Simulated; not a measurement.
All numbers below come from DFT PBE, scalar-relativistic, plane waves, PAW. The screen uses 420 eV, coarse Γ-centred meshes (up to 0.6 Å⁻¹ on the start cell), Gaussian smearing of 0.2 eV, tolerances of 0.08 eV/Å and 0.8 GPa and 16 steps at most, with the symmetry of each start kept. Magnetic atoms start with parallel moments. Energies are free energies per atom, good to about 0.1 eV/atom between metallic cells, end volumes are rough, and groups of ends are read at 0.1 Å.

Two trial cells of Al3RuN, not yet relaxed:

A.

```
CELL_PARAMETERS angstrom
3.90522 0.00000 0.00000
0.00000 3.90522 0.00000
0.00000 0.00000 5.11679
ATOMIC_POSITIONS crystal
Al 0.00000 0.00000 0.72164
Al 0.50000 0.00000 0.64555
Al 0.00000 0.50000 0.64555
Ru 0.50000 0.50000 0.98968
N 0.00000 0.00000 0.42379
```

B.

```
CELL_PARAMETERS angstrom
2.04318 -3.94173 0.00000
2.04318 3.94173 0.00000
0.00000 0.00000 5.28313
ATOMIC_POSITIONS crystal
Al 0.36447 0.63553 0.00000
Al 0.63553 0.36447 0.00000
Al 0.00000 0.00000 0.50000
Ru 0.00000 0.00000 0.00000
N 0.50000 0.50000 0.50000
```

Question: Compare their energies before and after the relaxation.

Answer: As given, B is lower by 1.82 eV/atom. Relaxed, A is lower by 0.66 eV/atom, so the order turns round. A goes from P4mm at 15.6 Å³/atom to P4mm at 14.0 Å³/atom and gains 2.82 eV/atom. B goes from Cmmm at 17.0 Å³/atom to Cmmm at 15.8 Å³/atom and gains 0.34 eV/atom. The closest pair in A goes from Al–N at 1.52 Å to Al–N at 1.92 Å. The closest pair in B goes from Al–N at 2.04 Å to Al–N at 2.12 Å. At the end: counting Al or Ru atoms around N (for each partner element, those within 1.25 times its shortest distance or 1.15 times the sum of covalent radii, where it is the nearest in units of that sum or under 1.3), A has N 5 and B has N 2. The lowest end among all the guesses of this search lies 0.26 eV/atom under the better of the two.

The starting moments died out in these cells; another start or a finer mesh might hold them.

Time and hardware: of two of the runs behind this (PBE cell relaxation; inputs of 5 atoms), the shorter took 39 s of wall time and the longer 92 s, on one thread of AMD EPYC 7R43 (Zen 3). Launch command: `dft run input.yaml --threads 1 --pin off --max-ram 2560MiB --backend cpu --events-out ev --progress --plain --runs-dir out`. The hosts were shared with other jobs. The program was a development build.
